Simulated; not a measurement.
# YbSi2 in the AlB2-type structure

Method: PBE, scalar-relativistic; no spin polarisation; PAW, 420 eV, Γ-centred 10×10×8 mesh, 0.05 eV Gaussian smearing. The datasets are the program's generated set soft_2.

```xyz
3
Lattice="4.0452 0.0000 0.0000 -2.0226 3.5033 0.0000 0.0000 0.0000 3.9359" Properties=species:S:1:pos:R:3 pbc="T T T"
Yb    0.0000    0.0000    0.0000
Si    0.0000    2.3355    1.9680
Si    2.0226    1.1678    1.9680
```

The compound is reported in the structure type of the start.

The run above is the reference. The same cell was run again with other input settings; several of them aren't fit for production, so the rows show the settings' effect and aren't properties of the material.

```tsv
keys changed	outcome	ΔE (meV/atom)	P (GPa)	gap on the mesh (eV)	cell moment (μB)	largest force component (eV/Å)	SCF iterations	rough core-seconds	new warnings
none (reference)	converged	0.0	0.0	metal	–	0.000	–	–	–
kpoints.mp_grid.grid: [10, 10, 8] → [8, 8, 6]; basis.ecutwfc: 420 → "44.1 Ry"	converged	-3.8	-0.2	metal	–	0.000	7	4	–
scf.algorithm: "direct_min"	converged	0.0	0.0	metal	–	0.000	5	14	–
scf.convergence.dr2_threshold: 1e-11	converged	0.0	0.0	metal	–	0.000	11	6	–
```

These changes also left energy (to 0.1 meV/atom), pressure, gap, moment and forces as in the reference: scf.algorithm: "density_mixing" | basis.ecutrho_ratio: 4 → 9; scf.occupations.method: "gaussian" → "methfessel_paxton".

ΔE is the energy with the smearing extrapolated to zero. It is left out where the change alters the Hamiltonian or the spin treatment. The varied runs start from atomic densities (corrected by the program's trained start where that serves), with the default search for lower states unless a row changes it.

Q: What happens with these changes: kpoints.mp_grid.grid: [10, 10, 8] → [3, 3, 3]?

A: outcome converged, ΔE (meV/atom) -47.5, P (GPa) -0.7, gap on the mesh (eV) metal, largest force component (eV/Å) 0.000, SCF iterations 8, rough core-seconds 0.7.

Q: What happens with these changes: scf.occupations.method: "gaussian" → "cold"; scf.occupations.width: 0.05 → 0.005?

A: outcome converged, ΔE (meV/atom) 0.1, P (GPa) -0.1, gap on the mesh (eV) metal, largest force component (eV/Å) 0.000, SCF iterations 10, rough core-seconds 6.

Changing scf.algorithm only steers the path to self-consistency, so the energy stays within 0.5 meV/atom.

2 further runs (cut off, refused for memory, with changed atoms or starts, or in doubt) are left out.

Of the reference: Without a U the 4f levels of Yb lie too near the Fermi level, so their share of the states there, and what hangs on it, is overstated. For elements this heavy, spin–orbit coupling would shift levels and gaps; it isn't included here. Spin polarisation wasn't allowed in this run, so with an open shell this may not be the ground state.

Hardware used for the timed runs behind this: 2 threads of Arm Neoverse V2. The hosts were shared, and the program was a development build.
